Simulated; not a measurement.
**BaO (CsCl-type structure)**

Computed with an electronic-structure code (plane waves, PAW, 420 eV cutoff): PBEsol, scalar-relativistic, no spin polarisation, 10×10×10 k-mesh, Gaussian smearing of 0.05 eV; PAW files: the program's generated set soft_2.

```xyz
2
Lattice="3.2756 0.0000 0.0000 0.0000 3.2756 0.0000 0.0000 0.0000 3.2756" Properties=species:S:1:pos:R:3 pbc="T T T"
Ba    0.0000    0.0000    0.0000
O     1.6378    1.6378    1.6378
```

This is a trial structure: the heavier alkaline earths' oxides and chalcogenides take the rock-salt structure.

Which orbitals make up the states within about 0.6 eV of the valence edge?

O 2p 97 % (shares among the projected shells); the gap is 1.75 eV. The projected shells catch only 1 % of the states at the conduction edge, which lie mostly on empty orbitals that aren't projected.

Density of states (tetrahedra, averaged over 0.4 eV; states/eV per cell of 2 atoms; energy in eV from the Fermi level; projections on Löwdin-orthogonalised atomic orbitals, summed over sites):

```
    E  total  O 2p  Ba 6s  Ba 5p  Ba 5s  O 2s
-4.05   0.00  0.00   0.00   0.00   0.00  0.00
-3.65   0.27  0.22   0.00   0.00   0.00  0.00
-3.25   0.58  0.49   0.00   0.01   0.00  0.00
-2.85   1.20  0.99   0.05   0.02   0.01  0.00
-2.45   2.92  2.44   0.13   0.08   0.02  0.01
-2.05   2.78  2.39   0.08   0.09   0.01  0.01
-1.65   3.26  2.94   0.03   0.09   0.00  0.00
-1.25   3.82  3.56   0.01   0.09   0.00  0.00
-0.85   0.18  0.17   0.00   0.01   0.00  0.00
-0.45   0.00  0.00   0.00   0.00   0.00  0.00
-0.05   0.00  0.00   0.00   0.00   0.00  0.00
 0.35   0.00  0.00   0.00   0.00   0.00  0.00
 0.75   0.00  0.00   0.00   0.00   0.00  0.00
 1.15   0.12  0.00   0.00   0.00   0.00  0.00
 1.55   0.24  0.00   0.00   0.00   0.00  0.00
 1.95   0.41  0.01   0.00   0.00   0.00  0.00
 2.35   0.52  0.01   0.00   0.00   0.00  0.00
 2.75   0.64  0.01   0.01   0.00   0.00  0.00
 3.15   1.12  0.03   0.15   0.00   0.01  0.01
 3.55   0.96  0.03   0.11   0.00   0.01  0.00
 3.95   1.03  0.04   0.09   0.00   0.01  0.01
```

Formal charges Ba²⁺, O²⁻ balance and leave closed shells on every ion, so a band insulator is expected, and the gap is 1.75 eV.

Semilocal functionals underestimate band gaps, commonly by a third or more. No spin–orbit coupling, a notable omission for heavy elements.

The PBEsol single point behind this (2 atoms in its input) took 2.9 s (wall time) on 4 threads (processor not recorded). The program was a development build.
